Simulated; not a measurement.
Input and command of a calculation (plane waves; scalar-relativistic PAW potentials unless the input names others):

```yaml
crystal:
  lattice:
    - [3.631983566, 0.0, 0.0]
    - [-1.815991783, 3.2095816676, 0.0]
    - [0.0, 0.0, 32.0]
  atoms:
    - { symbol: Pt, position: [0.0, 0.0, 0.5] }
    - { symbol: Se, position: [0.3333333333, 0.6666666667, 0.5414082159] }
    - { symbol: Se, position: [0.6666666667, 0.3333333333, 0.4585917841] }
  periodic: [true, true, false]
basis:
  ecutwfc: "400 K"
kpoints:
  mp_grid: { grid: [12, 12, 1] }
hamiltonian:
  xc: pbe
  dispersion: d3bj
scf:
  occupations: { method: gaussian, width: 0.02 }
  max_iter: 80
output:
  forces: true
  eigenvalues: true
  stress: true
relax:
  adjacent_minimum: "off"
  f_tol: 0.01
  max_steps: 40
```

```bash
dft run input.yaml --threads 2 --pin off --max-ram 5120MiB --backend cpu --events-out ev --progress --plain --runs-dir out
```

**Question.** What is wrong with this input?

**Answer.** The program refuses it, because of a cutoff in the wrong unit (basis.ecutwfc: 420 → "400 K"). With the sound run's settings it is accepted.

Abridged log:
```
Error: inconsistent input (basis.ecutwfc, kpoints): the smallest per-k basis holds n_pw = 0 plane waves (k-point 1, counted from 0 among those solved) but the deck needs at least 26 band(s) per channel, and no run solves more bands than the smallest per-k basis has plane waves; raise basis.ecutwfc until the smallest per-k basis, which caps the automatic band count, holds at least 26 plane waves
```